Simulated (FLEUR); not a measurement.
# 1 ML Co on Pd(111), fcc site, 4 substrate layers: anisotropy, exchange couplings and Dzyaloshinskii–Moriya interaction by force theorems

Aim: the anisotropy, exchange couplings and Dzyaloshinskii–Moriya interaction of 1 ML Co on Pd(111), fcc site, 4 substrate layers from single passes in the potential of one collinear state.

Main program and level: FLEUR MaX-R8.1; LDA (VWN); all-electron FLAPW film, Dirac cores, scalar-relativistic bands.

**1. The starting structure**

The cell holds 5 atoms: 4 Pd and 1 Co. Cell: a = 2.753 Å, b = 2.753 Å, c = 22.834 Å, α = 90.0°, β = 90.0°, γ = 120.0°. Pseudomorphic film on a typed substrate lattice, hard-sphere layer spacings, unrelaxed. Vacuum lies along c.

Structure file:

```xyz
5
Lattice="2.7528 0.0000 0.0000 -1.3764 2.3840 0.0000 0.0000 0.0000 22.8338" Properties=species:S:1:pos:R:3
Pd    0.0000    0.0000    7.0000
Pd    1.3764    0.7947    9.2476
Pd    0.0000    1.5893   11.4952
Pd    0.0000    0.0000   13.7429
Co    1.3764    0.7947   15.8338
```

The settings of this session are cheaper than careful work needs (see the inputs), so it shows what such settings give, not the properties of the crystal.

**2. Self-consistent state**

The force theorems are single passes in this state's potential, so it has to be converged first.

No symmetry is used, so that later steps may turn the spins freely; k and −k are joined. FLEUR takes the sheet as a true film: the images along c are dropped, heights are typed in bohr, and the vacuum on both sides is semi-infinite. inpgen writes inp.xml from crystal.txt; cutoffs, mixing, functional, smearing and local orbitals are then set in the file. The k list scf (kpts.xml, not shown) is a Γ-centred 6×6×1 mesh; where the ranks do not divide the number of points, some are split in two of half the weight.

inp.xml

```
<?xml version="1.0" encoding="UTF-8" standalone="no"?>
<fleurInput fleurInputVersion="0.39">
   <comment>
      CoPd4
   </comment>
   <calculationSetup>
      <cutoffs Kmax="3.6" Gmax="14.4" GmaxXC="14.4" numbands="0"/>
      <scfLoop itmax="120" minDistance="0.00002" maxIterBroyd="15" imix="Anderson" alpha="0.03" precondParam="0.0" spinf="2.0" sdNocoIR="T"/>
      <coreElectrons ctail="F" frcor="F" kcrel="0" coretail_lmax="0"/>
      <xcFunctional name="vwn" relativisticCorrections="F"/>
      <magnetism jspins="2" l_noco="F" l_ss="F">
         <qss>0.0 0.0 0.0</qss>
         <mtNocoParams l_mperp="F" l_mtNocoPot="F" l_relaxSQA="F" mag_mixing_scheme="0" mix_RelaxWeightOffD="1.0" l_constrained="F" mix_constr="1.0"/>
         <sourceFreeMag l_sourceFree="F" l_scaleMag="F" mag_scale="1.0"/>
      </magnetism>
      <soc l_soc="F" theta="0.0" phi="0.0" spav="F"/>
      <expertModes spex="0" secvar="F"/>
      <geometryOptimization l_f="F" forcealpha="1.0" forcemix="BFGS" epsdisp="0.00001" epsforce="0.00001"/>
      <ldaU l_linMix="F" mixParam="0.05" spinf="1.0"/>
   </calculationSetup>
   <cell>
      <bzIntegration valenceElectrons="81.0" mode="hist" fermiSmearingEnergy="0.00293995">
         <kPointListSelection listName="scf"/>
         <xi:include xmlns:xi="http://www.w3.org/2001/XInclude" href="kpts.xml"> </xi:include>
      </bzIntegration>
      <xi:include xmlns:xi="http://www.w3.org/2001/XInclude" href="sym.xml"> </xi:include>
      <filmLattice scale="1.0" dVac="22.21" dTilda="24.71">
         <bravaisMatrixFilm>
            <row-1>    5.2019755482385133    -0.0000004337677346</row-1>
            <row-2>   -2.6009873984606005     4.5050431915226197</row-2>
         </bravaisMatrixFilm>
         <vacuumEnergyParameters vacuum="1" spinUp="-.25" spinDown="-.25"/>
         <vacuumEnergyParameters vacuum="2" spinUp="-.25" spinDown="-.25"/>
      </filmLattice>
   </cell>
   <atomSpecies>
      <species name="Palladium (Pd)" element="Pd" atomicNumber="46">
         <mtSphere radius="2.36" gridPoints="781" logIncrement="0.016"/>
         <atomicCutoffs lmax="8" lnonsphr="6"/>
         <electronConfig flipSpins="F">
            <coreConfig>(1s1/2) (2s1/2) (2p1/2) (2p3/2) (3s1/2) (3p1/2) (3p3/2) (4s1/2) (3d3/2) (3d5/2)</coreConfig>
            <valenceConfig>(4p1/2) (4p3/2) (5s1/2) (4d3/2) (4d5/2)</valenceConfig>
            <stateOccupation state="(5s1/2)" spinUp="0.500000" spinDown="0.500000"/>
            <stateOccupation state="(4d3/2)" spinUp="1.800000" spinDown="1.800000"/>
            <stateOccupation state="(4d5/2)" spinUp="2.700000" spinDown="2.700000"/>
         </electronConfig>
         <energyParameters s="5" p="5" d="4" f="4"/>
         <lo type="SCLO" l="1" n="4" eDeriv="0"/>
      </species>
      <species name="Cobalt (Co2.000" element="Co" atomicNumber="27">
         <mtSphere radius="2.36" gridPoints="781" logIncrement="0.016"/>
         <atomicCutoffs lmax="8" lnonsphr="6"/>
         <electronConfig flipSpins="F">
            <coreConfig>(1s1/2) (2s1/2) (2p1/2) (2p3/2)</coreConfig>
            <valenceConfig>(3s1/2) (3p1/2) (3p3/2) (4s1/2) (3d3/2) (3d5/2)</valenceConfig>
            <stateOccupation state="(3d3/2)" spinUp="1.5" spinDown="1.3"/>
            <stateOccupation state="(3d5/2)" spinUp="3.0" spinDown="1.2"/>
         </electronConfig>
         <energyParameters s="4" p="4" d="3" f="4"/>
         <lo type="SCLO" l="0" n="3" eDeriv="0"/>
         <lo type="SCLO" l="1" n="3" eDeriv="0"/>
      </species>
   </atomSpecies>
   <atomGroups>
      <atomGroup species="Palladium (Pd)">
         <filmPos label="                   1">.0000000000 .0000000000 -8.3467353969</filmPos>
         <force calculate="T" relaxXYZ="TTT"/>
         <nocoParams  alpha="0.0" beta="0.0"/>
      </atomGroup>
      <atomGroup species="Palladium (Pd)">
         <filmPos label="                   2">-1.000/3.000 1.000/3.000 -4.0993445045</filmPos>
         <force calculate="T" relaxXYZ="TTT"/>
         <nocoParams  alpha="0.0" beta="0.0"/>
      </atomGroup>
      <atomGroup species="Palladium (Pd)">
         <filmPos label="                   3">1.000/3.000 -1.000/3.000 .1480463879</filmPos>
         <force calculate="T" relaxXYZ="TTT"/>
         <nocoParams  alpha="0.0" beta="0.0"/>
      </atomGroup>
      <atomGroup species="Palladium (Pd)">
         <filmPos label="                   4">.0000000000 .0000000000 4.3954372804</filmPos>
         <force calculate="T" relaxXYZ="TTT"/>
         <nocoParams  alpha="0.0" beta="0.0"/>
      </atomGroup>
      <atomGroup species="Cobalt (Co2.000">
         <filmPos label="                   5">-1.000/3.000 1.000/3.000 8.3467353969</filmPos>
         <force calculate="T" relaxXYZ="TTT"/>
         <nocoParams  alpha="0.0" beta="0.0"/>
      </atomGroup>
   </atomGroups>
   <output dos="F" band="F" slice="F">
      <bandDOS minEnergy="-.5*Htr" maxEnergy="0.5*Htr" sigma="0.015" storeEVData="T"/>
      <plotting iplot="0" polar="F">
         <plot TwoD="T" vec1="  1.0  0.0  0.0" vec2="  0.0  1.0  0.0" vec3="  0.0  0.0  1.0" zero="  0.0  0.0 -0.5" file="plot"/>
      </plotting>
      <moessbauerParams electricFieldGradient="F" isomerShift="F" coreHyperfine="F" valenceHyperfine="F"/>
   </output>
</fleurInput>
```

crystal.txt

```
CoPd4
&input film=T cartesian=F /
2.75276691184  -0.00000022954  0.00000000000
-1.37638325713  2.38396619112  0.00000000000
0.00000000000  0.00000000000  1.00000000000
1.8897261246
1.0 1.0 1.0

5
46 0.00000000000  0.00000000000  -8.34673539689
46 0.66666666667  0.33333333333  -4.09934450447
46 0.33333333333  0.66666666667  0.14804638795
46 0.00000000000  0.00000000000  4.39543728038
27 0.66666666667  0.33333333333  8.34673539689 : 2.000

&kpt div1=6 div2=6 div3=1 gamma=T /
```

Started as:

```sh
$ OMP_NUM_THREADS=1 inpgen -f crystal.txt -nosym -noco > inpgen.log  # inp.xml is then edited as shown
$ OMP_NUM_THREADS=1 mpirun -n 4 fleur_MPI > fleur.log
```

The log of the run:

```text
Welcome to FLEUR        (www.flapw.de)
      MaX-Release 8.1          (www.max-centre.eu)

 ========== k-point set info ==========
 Selected k-point list: scf
 k-point list type: mesh
 0 x 0 x 0
 Number of k points: 20

 ------------Calculation Setup---------------------------
 Number of MPI-tasks      :            4
 Number of PE/node        :            4
 Number of OMP-threads    :            1
 k-points in parallel     :            4
 pe's per k-point         :            1
 No of k-point loops      :            5
 Eigenvalue solver        :       lapack
 Number of basis functions:          507
 Approximate size of matrices (H+S) per k-point:         0.008 GB
 --------------------------------------------------------
 Iteration:     1   Distance:      41.64252326 me/bohr^3
 Iteration:     2   Distance:      98.55863929 me/bohr^3
 Iteration:     3   Distance:      35.81512571 me/bohr^3
 Iteration:     4   Distance:      41.41904254 me/bohr^3
 Iteration:     5   Distance:      20.96333741 me/bohr^3
 Iteration:     6   Distance:      12.71698981 me/bohr^3
 Iteration:     7   Distance:      12.72667720 me/bohr^3
 Iteration:     8   Distance:      10.54337598 me/bohr^3
 Iteration:     9   Distance:      11.21512993 me/bohr^3
 Iteration:    10   Distance:       6.36372448 me/bohr^3
[... 44 iterations left out ...]
 Iteration:    55   Distance:       0.00048942 me/bohr^3
 Iteration:    56   Distance:       0.00019654 me/bohr^3
 Iteration:    57   Distance:       0.00006457 me/bohr^3
 Iteration:    58   Distance:       0.00017014 me/bohr^3
 Iteration:    59   Distance:       0.00006299 me/bohr^3
 Iteration:    60   Distance:       0.00005555 me/bohr^3
 Iteration:    61   Distance:       0.00007791 me/bohr^3
 Iteration:    62   Distance:       0.00004593 me/bohr^3
 Iteration:    63   Distance:       0.00002498 me/bohr^3
 Iteration:    64   Distance:       0.00001856 me/bohr^3

 ********************************************************************
 Run finished successfully
 Stop message:
   all done
 ********************************************************************

--- out.xml (last complete iteration) ---
<iteration numberForCurrentRun="   64" overallNumber="   64">
         [... left out ...]
         <bandgap value="0.0000000478" units="eV"/>
         <sumValenceSingleParticleEnergies value="-82.7477616496" units="Htr"/>
         <FermiEnergy value="-0.1829335260" units="Htr"/>
         <valenceDensity>
            <mtCharges spin="1">
               <mtCharge atomType="1" total="7.1843317" s="0.1468443" p="3.0740216" d="3.9495997" f="0.0108868"/>
               <mtCharge atomType="2" total="7.2064339" s="0.1570924" p="3.1070081" d="3.9231143" f="0.0152404"/>
               <mtCharge atomType="3" total="7.2756821" s="0.1573410" p="3.1058523" d="3.9934284" f="0.0150737"/>
               <mtCharge atomType="4" total="7.3969169" s="0.1588856" p="3.1082698" d="4.1109938" f="0.0147943"/>
               <mtCharge atomType="5" total="8.9113912" s="1.1970841" p="3.1159738" d="4.5876221" f="0.0080141"/>
            </mtCharges>
            <mtCharges spin="2">
               <mtCharge atomType="1" total="7.2260402" s="0.1521106" p="3.0765843" d="3.9834075" f="0.0109436"/>
               <mtCharge atomType="2" total="7.2429774" s="0.1578157" p="3.1080981" d="3.9578439" f="0.0152460"/>
               <mtCharge atomType="3" total="7.1910043" s="0.1595628" p="3.1079729" d="3.9045195" f="0.0150430"/>
               <mtCharge atomType="4" total="7.0841981" s="0.1650451" p="3.1176911" d="3.7826822" f="0.0150226"/>
               <mtCharge atomType="5" total="6.9287028" s="1.1991166" p="3.1359434" d="2.5832595" f="0.0078235"/>
            </mtCharges>
            <spinDependentCharge spin="1" total="41.5980516" interstitial="3.5348610" mtSpheres="37.9747559" vacuum1="0.0403643" vacuum2="0.0480704"/>
            <spinDependentCharge spin="2" total="39.4019487" interstitial="3.6255990" mtSpheres="35.6729228" vacuum1="0.0518207" vacuum2="0.0516062"/>
            <totalCharge value="81.0000002958"/>
         </valenceDensity>
         [... left out ...]
         <allElectronCharges>
            <spinDependentCharge spin="1" total="106.5980516" interstitial="3.5393449" mtSpheres="102.9702720" vacuum1="0.0403643" vacuum2="0.0480704"/>
            <spinDependentCharge spin="2" total="104.4019487" interstitial="3.6300932" mtSpheres="100.6684287" vacuum1="0.0518207" vacuum2="0.0516062"/>
            <totalCharge value="211.0000003205"/>
         </allElectronCharges>
         <magneticMomentsInMTSpheres units="muBohr">
            <globalMagMoment atomType="1" vec="0.00000   0.00000  -0.04171"/>
            <localMagMoment atomType="1" vec="0.00000   0.00000  -0.04171"/>
            <globalMagMoment atomType="2" vec="0.00000   0.00000  -0.03654"/>
            <localMagMoment atomType="2" vec="0.00000   0.00000  -0.03654"/>
            <globalMagMoment atomType="3" vec="0.00000   0.00000   0.08468"/>
            <localMagMoment atomType="3" vec="0.00000   0.00000   0.08468"/>
            <globalMagMoment atomType="4" vec="0.00000   0.00000   0.31273"/>
            <localMagMoment atomType="4" vec="0.00000   0.00000   0.31273"/>
            <globalMagMoment atomType="5" vec="0.00000   0.00000   1.98269"/>
            <localMagMoment atomType="5" vec="0.00000   0.00000   1.98269"/>
         </magneticMomentsInMTSpheres>
         <moessbauerParams unitsHFF="kG" unitsIS="e/bohr^3" unitsEFG="Htr/bohr^2">
         </moessbauerParams>
         <totalEnergy value="   -21560.4874137076" units="Htr">
            <sumOfEigenvalues value="   -12953.6247310075">
               <coreElectrons value="-12870.8769693579"/>
               <valenceElectrons value="-82.7477616496"/>
            </sumOfEigenvalues>
            <densityCoulombPotentialIntegral value="-34607.5231119523"/>
            <densityEffectivePotentialIntegral value="-35422.6579461892"/>
            <chargeDenXCDenIntegral value="-614.9109824936"/>
            <FockExchangeEnergyValence value="0.0000000000"/>
            <FockExchangeEnergyCore value="0.0000000000"/>
            <atomTypeDependentContributions atomType="1">
               <electronNucleiInteractionDifferentMTs value="6098.7311822236"/>
               <MadelungTerm value="-11.8282179391"/>
            </atomTypeDependentContributions>
            <atomTypeDependentContributions atomType="2">
               <electronNucleiInteractionDifferentMTs value="6098.9913413167"/>
               <MadelungTerm value="-11.2474358113"/>
            </atomTypeDependentContributions>
            <atomTypeDependentContributions atomType="3">
               <electronNucleiInteractionDifferentMTs value="6099.2272600245"/>
               <MadelungTerm value="-11.0120932553"/>
            </atomTypeDependentContributions>
            <atomTypeDependentContributions atomType="4">
               <electronNucleiInteractionDifferentMTs value="6099.3557063098"/>
               <MadelungTerm value="-10.6908927035"/>
            </atomTypeDependentContributions>
            <atomTypeDependentContributions atomType="5">
               <electronNucleiInteractionDifferentMTs value="1665.1889083078"/>
               <MadelungTerm value="-4.5750525279"/>
            </atomTypeDependentContributions>
            <tkbTimesEntropy value="0.0064070538"/>
            <freeEnergy value="-21560.4938207613"/>
            <extrapolationTo0K value="-21560.4906172345"/>
         </totalEnergy>
         <densityConvergence units="me/bohr^3">
            <chargeDensity spin="1" distance="0.0000052975"/>
            <chargeDensity spin="2" distance="0.0000167469"/>
            <overallChargeDensity distance="0.0000185624"/>
            <spinDensity distance="0.0000165069"/>
         </densityConvergence>
      </iteration>
```

Run time: 4.2 min. Hardware: 4 MPI ranks of Intel Xeon Platinum 8375C at 2.90GHz (Ice Lake), shared host; peak memory 1.3 GiB; 17 min of CPU time.

Spin moment in the muffin-tin sphere by atom:

```csv
atom,spin moment in the muffin-tin sphere (μB)
Pd1,-0.04
Pd2,-0.04
Pd3,0.08
Pd4,0.31
Co5,1.98
```

Numbers from this step:

```yaml
free_energy: -586690.9250 eV
program_s_band_gap_on_this_mesh_in_a_metal_only_a_level_spacing: 4.78e-8 eV
magnetization: 2.196 μB
final_state: ferromagnetic
```

After 64 cycles the largest moment stands at 1.98 μB.

**3. Energy against the direction of the moments**

Anisotropy is a small difference, so it is taken from sums over occupied states at a frozen potential, where most errors cancel.

One pass with spin–orbit coupling for each direction, from the saved density. The k list mae (kpts.xml, not shown) is a Γ-centred 27×27×1 mesh.

Edit inp.xml of step 2 so:

```diff
@@ -6,4 +6,4 @@
    <calculationSetup>
-      <cutoffs Kmax="3.6" Gmax="14.4" GmaxXC="14.4" numbands="0"/>
-      <scfLoop itmax="120" minDistance="0.00002" maxIterBroyd="15" imix="Anderson" alpha="0.03" precondParam="0.0" spinf="2.0" sdNocoIR="T"/>
+      <cutoffs Kmax="3.6" Gmax="14.4" GmaxXC="14.4" numbands="201"/>
+      <scfLoop itmax="1" minDistance="0.00002" maxIterBroyd="15" imix="Anderson" alpha="0.03" precondParam="0.0" spinf="2.0" sdNocoIR="T"/>
       <coreElectrons ctail="F" frcor="F" kcrel="0" coretail_lmax="0"/>
@@ -15,3 +15,3 @@
       </magnetism>
-      <soc l_soc="F" theta="0.0" phi="0.0" spav="F"/>
+      <soc l_soc="T" theta="0.0" phi="0.0" spav="F"/>
       <expertModes spex="0" secvar="F"/>
@@ -22,3 +22,3 @@
       <bzIntegration valenceElectrons="81.0" mode="hist" fermiSmearingEnergy="0.00293995">
-         <kPointListSelection listName="scf"/>
+         <kPointListSelection listName="mae"/>
          <xi:include xmlns:xi="http://www.w3.org/2001/XInclude" href="kpts.xml"> </xi:include>
@@ -97,2 +97,5 @@
    </output>
+   <forceTheorem>
+      <MAE theta="0.0 1.5707963 1.5707963" phi="0.0 0.0 1.5707963"/>
+   </forceTheorem>
 </fleurInput>
```

Started as:

```sh
$ OMP_NUM_THREADS=1 mpirun -n 4 fleur_MPI -warn_only > fleur.log
```

The log of the run:

```text
[banner, memory and clock lines left out]
Welcome to FLEUR        (www.flapw.de)
      MaX-Release 8.1          (www.max-centre.eu)

 ========== k-point set info ==========
 Selected k-point list: mae
 k-point list type: mesh
 0 x 0 x 0
 Number of k points: 732

 [... set-up left out ...]
 ********************************************************************
 Run finished successfully
 Stop message:
   Forcetheorem MAE
 ********************************************************************

--- out.xml (force theorem) ---
<Forcetheorem_MAE Angles="3" units="Htr">
            <Angle theta="0.0000000" phi="0.0000000" ev-sum="-82.768380571"/>
            <Angle theta="1.5707963" phi="0.0000000" ev-sum="-82.768370421"/>
            <Angle theta="1.5707963" phi="1.5707963" ev-sum="-82.768370439"/>
         </Forcetheorem_MAE>
```

Run time: 9.2 min. Hardware: 4 MPI ranks; peak memory 5.2 GiB.

Anisotropy energies, by row:

```csv
axis,x,y,z,band energy less the first axis' (meV a cell)
z,0,0,1,0
x,1,0,0,0.2762
y,0,1,0,0.2757
```

Shape anisotropy is not in these numbers.

(Continued in part 2 of 3.)

[Logs and program files are shortened in this print: banners, set-up blocks, solver, clock and traceback lines can be left out without a mark of their own.]

[Logs are printed without paths, hosts, clocks, repeated set-up lines and the standing remarks that a program may print on its own settings, such as how far it seeks lower states.]

[Hosts, paths, dates, database ids (printed as entryN), source tags and the programs' standing remarks are cut or masked in the printed files.]

[Where a cell is said to come from a database of computed structures, the database is the Materials Project.]
